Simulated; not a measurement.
Free-standing sheet of LaSI, relaxed with PBE+D3(BJ):

```xyz
3
Lattice="4.4283 0.0000 0.0000 -2.2142 3.8351 0.0000 0.0000 0.0000 32.0000" Properties=species:S:1:pos:R:3 pbc="T T F"
La    0.0000    0.0000   16.3501
S     0.0000    2.5567   17.4243
I     2.2142    1.2784   14.2256
```

All runs: unnamed code, plane waves and PAW. First level: PBE+D3(BJ), scalar-relativistic. Plane waves to 420 eV, a k mesh through Γ of 6×6×1 on the computed 3-atom cell and Gaussian smearing (0.02 eV); no spin polarisation. The sheet is isolated along c (Coulomb cut-off).

```json
{"Band gap on the sampled k points": "3.33 eV", "Least direct gap": "3.46 eV", "Ionisation potential from the Kohn-Sham band edge": "6.80 eV (top face), 6.60 eV (bottom face)", "Electron affinity from the Kohn-Sham band edge": "3.47 eV (top face), 3.27 eV (bottom face)"}
```

Question: What does PBE+D3(BJ) with spin-orbit coupling give at the same atoms (6×6×1 mesh, 420 eV)?

Answer: Band gap on the sampled k points 3.06 eV; least direct gap 3.29 eV; ionisation potential from the Kohn-Sham band edge 6.53 eV (top face), 6.31 eV (bottom face); electron affinity from the Kohn-Sham band edge 3.48 eV (top face), 3.25 eV (bottom face).

Empty f levels come out too low without a Hubbard U and can form the conduction band's edge or flat bands above it. The sheet is a generated trial structure of the 1T type, which may not exist.

Spin-orbit coupling narrows the gap by 0.28 eV: against the vacuum the valence top moves by +0.27 eV and the conduction bottom by -0.01 eV.

Wall time of the runs with 3 atoms in the input: PBE+D3(BJ) single point, 43 s; PBE+D3(BJ) single point with spin-orbit coupling, 2.2 min. They ran on 2 threads of Arm Neoverse V1. Launch command: `dft run input.yaml --threads 2 --pin off --max-ram 4096MiB --backend cpu --events-out ev --progress --plain --runs-dir out`. Each time covers all that its run computed. The hosts were shared with other jobs. The program was a development build.
